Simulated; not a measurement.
Theory: DFT PBE, scalar-relativistic, plane waves, PAW. Each cell gets a short relaxation within its symmetry: 420 eV, a coarse mesh through Γ, smearing of 0.2 eV, at most 16 steps to 0.08 eV/Å and 0.8 GPa. No spin polarisation. Energies are free energies per atom, good to about 0.1 eV/atom between metallic cells, end volumes are rough, and groups of ends are read at 0.1 Å.

Two unrelaxed guesses for B₃Ru₅:

Cell 1.

```yaml
crystal:
  lattice:
    - [2.80000, 0.00000, 0.00000]
    - [-1.40000, 2.42487, 0.00000]
    - [0.00000, 0.00000, 12.60000]
  atoms:
    - { symbol: B, position: [0.00000, 0.00000, 0.50000] }
    - { symbol: B, position: [0.00000, 0.00000, 0.10900] }
    - { symbol: B, position: [0.00000, 0.00000, 0.89100] }
    - { symbol: Ru, position: [0.66667, 0.33333, 0.39100] }
    - { symbol: Ru, position: [0.66667, 0.33333, 0.60900] }
    - { symbol: Ru, position: [0.33333, 0.66667, 0.00000] }
    - { symbol: Ru, position: [0.33333, 0.66667, 0.78130] }
    - { symbol: Ru, position: [0.33333, 0.66667, 0.21870] }
```

Cell 2.

```yaml
crystal:
  lattice:
    - [-2.79143, 2.79143, 2.79143]
    - [2.79143, -2.79143, 2.79143]
    - [2.79143, 2.79143, -2.79143]
  atoms:
    - { symbol: B, position: [0.00000, 0.50000, 0.50000] }
    - { symbol: B, position: [0.50000, 0.50000, 0.00000] }
    - { symbol: B, position: [0.50000, 0.00000, 0.50000] }
    - { symbol: Ru, position: [0.00000, 0.00000, 0.00000] }
    - { symbol: Ru, position: [0.00000, 0.00000, 0.50000] }
    - { symbol: Ru, position: [0.00000, 0.50000, 0.00000] }
    - { symbol: Ru, position: [0.50000, 0.00000, 0.00000] }
    - { symbol: Ru, position: [0.50000, 0.50000, 0.50000] }
```

**Question.** Which is lower as given, and which after relaxing?

**Answer.** As given, cell 1 is lower by 0.56 eV/atom. Relaxed, cell 1 is lower by 0.59 eV/atom, so the order holds. Cell 1 goes from P-6m2 at 10.7 Å³/atom to P-6m2 at 11.2 Å³/atom and gains 0.04 eV/atom. Cell 2 goes from Im-3m at 10.9 Å³/atom to Im-3m at 11.3 Å³/atom and gains 0.01 eV/atom. The closest pair in cell 1 goes from B–Ru at 2.12 Å to B–Ru at 2.14 Å. The closest pair in cell 2 goes from B–Ru and Ru–Ru at 2.42 Å to B–Ru and Ru–Ru at 2.45 Å. At the end: counting B atoms around Ru (those within 1.25 times the shortest such distance or 1.15 times the sum of covalent radii; the shortest distance is added where it is long for a bond; a slash parts the counts of unlike sites), cell 1 has Ru 3/6 and cell 2 has Ru 6/6 from 2.8 Å.

Timing: of two of the runs behind this (PBE cell relaxation; inputs of 8 atoms), the shorter took 9.8 s of wall time and the longer 37 s, on one thread of Intel Xeon at 2.7 GHz. Launch command: `dft run input.yaml --threads 1 --pin off --max-ram 2560MiB --backend cpu --events-out ev --progress --plain --runs-dir out`. The hosts were shared, and the program was a development build.
